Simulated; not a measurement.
**C started on a P site in zincblende AlP, 64 atoms, charge −1**

All numbers come from an electronic-structure code (PAW, plane waves, no spin–orbit coupling) at the single k point (¼, ¼, ¼) without its symmetry partners. The atoms were relaxed with PBEsol in a fixed cell; other functionals are single points on those atoms unless said otherwise. The valence top and gap of the host come from its small cell on a dense mesh, with the band extrema sought between the mesh points, lined up by the mean potential, PBEsol gap 1.45 eV, HSE06 gap 2.28 eV. The charge correction uses an assumed dielectric constant of 9.8.

Cell: a = 10.940 Å, b = 10.940 Å, c = 10.940 Å, α = 90.00°, β = 90.00°, γ = 90.00°.

Nearest atoms after relaxation, from the placed atom (for vacancies from the middle of the vacant sites): Al at 2.01 Å, Al at 2.01 Å, Al at 2.01 Å, Al at 2.01 Å.

Chemical potentials μ are those of reference phases of the elements at zero temperature by the same functional (the usual solids, diamond for C, grey Sn, and the molecules H2, N2, O2, F2, Cl2, Br2 and S8).

| functional | E(defect) − E(host) − Σ nμ + q·E_VBM (eV) | monopole (eV) | alignment (eV) | formation energy at E_F = VBM (eV) | moment (μB) | wall time, shared host |
| --- | --- | --- | --- | --- | --- | --- |
| PBEsol | 2.53 | 0.19 | -0.05 | 2.67 | 0 (no spin) | 40 s on 8 threads of Platinum 8259CL (relaxation) |
| HSE06 | 3.23 | 0.19 | -0.05 | 3.37 | 0 (no spin) | 2.5 min on 8 threads of Platinum 8259CL |

Q: How does the monopole term follow by hand for this cubic cell?

A: q²·α·e²/(4πε₀)/(2εL) with the Madelung constant α = 2.837 and e²/4πε₀ = 14.40 eV·Å: 1 × 2.837 × 14.40 / (2 × 9.8 × 10.940) = 0.19 eV.

HSE06 one-electron levels near the gap (the ten most localised at most), from the host's valence top, not corrected for the charge's images:

```tsv
level (eV)	spin	filling	atoms sharing it	element of the atom with most weight
-0.26	both	2.00	49.2	spread
-0.26	both	2.00	49.2	spread
```

All elements are taken at their own reference at once; growth conditions shift these energies, within the limits that competing phases set.

One k point and a cell of this size can leave errors of several tenths of an eV in such numbers.

Hardware used for the timed runs behind this: 2 to 8 threads of Arm Neoverse V2 (where recorded), plus one NVIDIA GB200 GPU for one of the runs. Some machines were shared, and the program was a development build.
